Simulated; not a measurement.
Guessed and relaxed cells of AlPt

A trial structure of AlPt was built thus: random cell by space group and Wyckoff sites (Pm-3m, No. 221). Lengths were set from tabulated atomic sizes, so they are only a guess.

start.cif

```cif
data_structure
_symmetry_space_group_name_H-M 'Pm-3m'
_symmetry_Int_Tables_number 221
_cell_length_a 3.3498
_cell_length_b 3.3498
_cell_length_c 3.3498
_cell_angle_alpha 90.000
_cell_angle_beta 90.000
_cell_angle_gamma 90.000
_cell_volume 37.59
loop_
_atom_site_label
_atom_site_type_symbol
_atom_site_symmetry_multiplicity
_atom_site_Wyckoff_symbol
_atom_site_fract_x
_atom_site_fract_y
_atom_site_fract_z
_atom_site_occupancy
Al1 Al 1 a 0.00000 0.00000 0.00000 1
Pt1 Pt 1 b 0.50000 0.50000 0.50000 1
```

Theory: DFT PBE, scalar-relativistic, plane waves, PAW. Cutoff 420 eV, Gaussian smearing, Γ-centred meshes. Cell and atoms relax first on a coarse mesh and then on a finer one. In between, the cell is made exact in the group found at 0.06 Å. In metals the finer mesh still leaves noise of several meV/atom or more. The steps can't lower the symmetry of their start. No spin polarisation.

end.cif

```cif
data_structure
_symmetry_space_group_name_H-M 'Pm-3m'
_symmetry_Int_Tables_number 221
_cell_length_a 3.0902
_cell_length_b 3.0902
_cell_length_c 3.0902
_cell_angle_alpha 90.000
_cell_angle_beta 90.000
_cell_angle_gamma 90.000
_cell_volume 29.51
loop_
_atom_site_label
_atom_site_type_symbol
_atom_site_symmetry_multiplicity
_atom_site_Wyckoff_symbol
_atom_site_fract_x
_atom_site_fract_y
_atom_site_fract_z
_atom_site_occupancy
Al1 Al 1 a 0.00000 0.00000 0.00000 1
Pt1 Pt 1 b 0.50000 0.50000 0.50000 1
```

The symmetry stays Pm-3m (No. 221). The end has the caesium chloride type. The volume per atom shrinks by 21.5 %, from 18.8 to 14.8 Å³. The shortest distance goes from 2.90 Å (Al–Pt) to 2.68 Å (Al–Pt). The energy falls by about 0.40 eV/atom (the start's value is from the coarse mesh).

```yaml
Volume_per_atom: 14.75 Å³
Density: 12.50 g/cm³
Energy_over_the_elements: −0.92 eV/atom
Gap_on_the_18×18×18_mesh_of_the_2-atom_cell: 0 eV (a metal)
```

The zero of energy is the elements' standard structures at the same level; no fitted shifts are applied. Whether it is stable depends on the other phases of the system, which aren't compared here.

The last run used Gaussian smearing of 0.10 eV. Spin–orbit coupling, which can matter for Pt, is left out. A structure relaxed within its symmetry needn't be a true minimum. In all, the 3 runs took 60 s on 1 thread of Intel(R) Xeon(R) Processor @ 2.50GHz (Skylake/Cascade Lake), on a shared host.
